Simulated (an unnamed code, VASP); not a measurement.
## SiC2: VASP beside the unnamed code

```
CELL_PARAMETERS angstrom
3.37635 0.00000 0.00000
-1.68817 2.92400 0.00000
0.00000 0.00000 8.27033
ATOMIC_POSITIONS crystal
Si 0.33333 0.66667 0.29167
Si 0.66667 0.33333 0.70833
C 0.00000 0.00000 0.62500
C 0.66667 0.33333 0.95833
C 0.00000 0.00000 0.37500
C 0.33333 0.66667 0.04167
```

Alike in both runs: task relaxation of cell and atoms; functional PBE; k mesh 6 × 6 × 2; occupations gaussian, width 0.1 eV; no spin polarisation.

|  | VASP | unnamed code |
| --- | --- | --- |
| version | VASP 6.6.1 | unnamed code |
| potentials or method | VASP PAW PBE potentials, release 64 (Si, C) | scalar-relativistic, plane waves, PAW |
| plane-wave cutoff (eV) | 600 | 420 |
| valence electrons in the cell | 24 | 24 |

```tsv
	VASP	unnamed code	unnamed code less VASP
gap on the k mesh at the Fermi level, each at its own relaxed structure (eV)	1.50	1.49	-0.005
relaxed volume (Å³/atom)	9.10	9.12	+0.019
relaxed cell length with the largest relative difference (Å)	2.948	2.950	+0.0021
energy change over the relaxation (meV/atom)	-845	-841	+4.2
```

Caveats: the volume moved by over 15 % (VASP). A k mesh can miss the band edges. PBE gaps usually lie below the measured ones, often by a third to a half.

Cost of the runs:

- unnamed code: 6.7 s of wall time on 1 thread of an Intel Xeon 6975P-C (Granite Rapids), started by `dft run input.yaml --threads 1 --pin off --max-ram 2560MiB --backend cpu --events-out ev --progress --plain --runs-dir out`.

Each run was timed once on a shared host, so it is rough. The unnamed code's time covers its whole relaxation, of 8 steps. The unnamed code was a development build. These times show the scale of the cost.
